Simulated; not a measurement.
Theory: DFT PBE, scalar-relativistic, plane waves, PAW. All cells share a 420 eV cutoff and Γ-centred k meshes spaced at most about 0.3 Å⁻¹ (about 0.25 or finer for metals, 2π included). No spin polarisation.

All energies are static (0 K, no zero-point motion).

Compare these two cells of PPb2, each relaxed at this level.

A.

```
P Pb
1.0
     4.51151    0.00000    0.00000
     0.00000    4.51151    0.00000
     0.00000    0.00000    8.16287
P Pb
2 4
Direct
  0.00000 0.50000 0.71544
  0.50000 0.00000 0.28456
  0.00000 0.00000 0.00000
  0.50000 0.50000 0.00000
  0.00000 0.50000 0.36459
  0.50000 0.00000 0.63541
```

B.

```
P Pb
1.0
     3.94869    0.00000    0.00000
     0.00000    8.01459    0.00000
     0.00000    0.00000    5.53275
P Pb
2 4
Direct
  0.50000 0.81227 0.10351
  0.00000 0.18773 0.60351
  0.00000 0.57415 0.93042
  0.50000 0.42585 0.43042
  0.50000 0.15161 0.96614
  0.00000 0.84839 0.46614
```

**Question.** Which is lower in energy, and by how much?

**Answer.** B is lower, by 105 meV/atom. A has space group P4/nmm (No. 129), 27.7 Å³/atom and no gap on its mesh; B has space group Pmn2_1 (No. 31), 29.2 Å³/atom and no gap. Counting P atoms around Pb (those within 1.25 times the shortest such distance or 1.15 times the sum of covalent radii, 1.27 where that leaves under three; a plus sign parts nearer from farther groups; the shortest distance is added where it exceeds 1.18 times the sum of covalent radii; a slash parts the counts of unlike sites), A has Pb 4 from 3.2 Å/1+4 and B has Pb 2+1/3. The lower one is the more open, so pressure narrows the difference. Even the lower one lies +0.09 eV/atom against the reference forms of the elements (uncorrected), so neither is stable at this level. In A, P is surrounded by 1 Pb at 2.86 Å and 8 Pb at 3.24–3.26 Å; around Pb on a site of symmetry -4m2 lie 4 Pb at 3.19 Å, 4 P at 3.24 Å and 4 Pb at 3.73 Å; Pb on a site of symmetry 4mm has 1 P at 2.86 Å, 4 P at 3.26 Å and 8 Pb at 3.73–3.88 Å. In B, around P lie 5 Pb at 2.82–2.91 Å; Pb on its first site has 2 P at 2.91 Å, 1 Pb at 3.38 Å, 1 P at 3.59 Å, 5 Pb at 3.60–3.69 Å and 4 Pb at 3.92–3.95 Å; Pb on its second site has 3 P at 2.82–2.83 Å, 1 Pb at 3.38 Å, 1 Pb at 3.69 Å, 4 Pb at 3.92–3.95 Å, 2 P at 4.05 Å and 4 Pb at 4.18 Å. Origin: A, invented; B, invented, then shaken at random and relaxed again. Shaken at random and relaxed again, A falls into B, 105 meV/atom lower, so it is a saddle point or a shallow minimum.

Spin–orbit coupling, which can matter for Pb, is left out. Cells without such a test can be saddle points.
